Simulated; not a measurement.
# Structure optimisation: chromium, fcc

Computed with an electronic-structure code, DFT, LDA (PW92), plane waves (420 eV) with PAW, scalar-relativistic. (PAW data from PBE, frozen cores regenerated.)

k-point mesh 15×15×15, Fermi-Dirac smearing 0.1 eV, no spin polarisation. Cell and atoms relax.

Starting structure:

```yaml
crystal:
  lattice:
    - [0.0, 1.8167431579, 1.8167431579]
    - [1.8167431579, 0.0, 1.8167431579]
    - [1.8167431579, 1.8167431579, 0.0]
  atoms:
    - { symbol: Cr, position: [0.0, 0.0, 0.0] }
hamiltonian:
  xc: lda
  pseudopotentials:
    kind: paw
    paw:
      Cr: "pseudopotentials/Cr.paw"
basis:
  ecutwfc: 420
  fft_grid_basis: typed
kpoints:
  mp_grid: { grid: [15, 15, 15], shift: [0, 0, 0] }
magnetization:
  spin_polarized: false
scf:
  occupations: { method: fermi_dirac, width: 0.1 }
relax:
  max_steps: 60
  f_tol: 0.01
  cell: {}
```

The pressure at the start is -17.3 GPa. By how much does the volume change?

From 11.99 to 11.14 Å³ per atom, -7.1 %. The final cell has a = 3.545 Å.

How much energy does the relaxation gain?

49.0 meV per atom.

Path of the relaxation (the plane waves are chosen anew near the end, which can shift the energy a little):

| step | E − E(final) (meV/atom) | V (Å³/atom) | P (GPa) | max force (eV/Å) |
| --- | --- | --- | --- | --- |
| 0 | 48.97 | 11.993 | -17.30 | 0.000 |
| 1 | 0.43 | 11.250 | -2.49 | 0.000 |
| 2 | -0.51 | 11.134 | 0.30 | 0.000 |
| 3 | -0.50 | 11.146 | -0.01 | 0.000 |
| 4 | 0.00 | 11.146 | -0.13 | 0.000 |
| 5 | -0.01 | 11.141 | 0.00 | 0.000 |
| 6 | 0.00 | 11.141 | 0.00 | 0.000 |

Spin polarisation is off here; a magnetic state may lie lower.

Cost: the run behind this took 4.2 s of wall time on 2 threads (processor not recorded). The program was a development build.
